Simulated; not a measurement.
Theory: DFT PBE, scalar-relativistic, plane waves, PAW, and for the lanthanide a 4f-in-core norm-conserving potential. Settings: cutoff 690 eV, Γ-centred meshes spaced at most about 0.3 Å⁻¹, and about 0.25 Å⁻¹ or finer for metals (2π included), Gaussian smearing. No spin polarisation.

Temperature and zero-point effects are left out.

Compare these two cells of TmO4, each relaxed at this level.

A.

```yaml
crystal:
  lattice:
    - [0.00000, 3.01560, 3.01560]
    - [3.01560, 0.00000, 3.01560]
    - [3.01560, 3.01560, 0.00000]
  atoms:
    - { symbol: Tm, position: [0.50000, 0.50000, 0.50000] }
    - { symbol: O, position: [0.62586, 0.12472, 0.12472] }
    - { symbol: O, position: [0.12472, 0.62586, 0.12472] }
    - { symbol: O, position: [0.12472, 0.12472, 0.62586] }
    - { symbol: O, position: [0.12472, 0.12472, 0.12472] }
```

B.

```yaml
crystal:
  lattice:
    - [-2.24404, 2.24404, 3.02501]
    - [2.24404, -2.24404, 3.02501]
    - [2.24404, 2.24404, -3.02501]
  atoms:
    - { symbol: Tm, position: [0.00000, 0.00000, 0.00000] }
    - { symbol: O, position: [0.50000, 0.00000, 0.50000] }
    - { symbol: O, position: [0.00000, 0.50000, 0.50000] }
    - { symbol: O, position: [0.39485, 0.39485, 0.00000] }
    - { symbol: O, position: [0.60515, 0.60515, 0.00000] }
```

Question: Which would you expect to be lower, and how large is the difference?

Answer: B is lower, by 255 meV/atom. A has space group F-43m (No. 216), 11.0 Å³/atom and no gap on its mesh; B has space group I4/mmm (No. 139), 12.2 Å³/atom and no gap. Counting O atoms around Tm (those within 1.25 times the shortest such distance or 1.15 times the sum of covalent radii, 1.27 where that leaves under three), A has Tm 12 and B has Tm 6. B holds O–O pairs (shortest 1.27 Å, as in superoxide); in A the shortest O–O distance is 2.13 Å. The lower one is the more open, so pressure narrows the difference. In A, Tm is surrounded by 12 O at 2.50 Å; around O lie 6 O at 2.13–2.14 Å and 3 Tm at 2.50 Å. In B, around Tm lie 4 O at 2.24 Å and 2 O at 2.39 Å; O on a site of symmetry mmm has 2 Tm at 2.24 Å and 4 O at 2.33 Å; O on a site of symmetry 4mm has 1 O at 1.27 Å, 4 O at 2.33 Å and 1 Tm at 2.39 Å. Both come from invented guesses.

In F-43m, I4/mmm an odd number of valence electrons (the lanthanide is held trivalent, its 4f shell in the core) allows no gap without spin; another valence of the lanthanide, a larger cell or a magnetic state could open one. A magnetic state wasn't ruled out in cells without spin, among them F-43m, I4/mmm. Cells relaxed within their symmetry can be saddle points.

The lanthanide is trivalent by construction, without f bands, f moments or other valences.
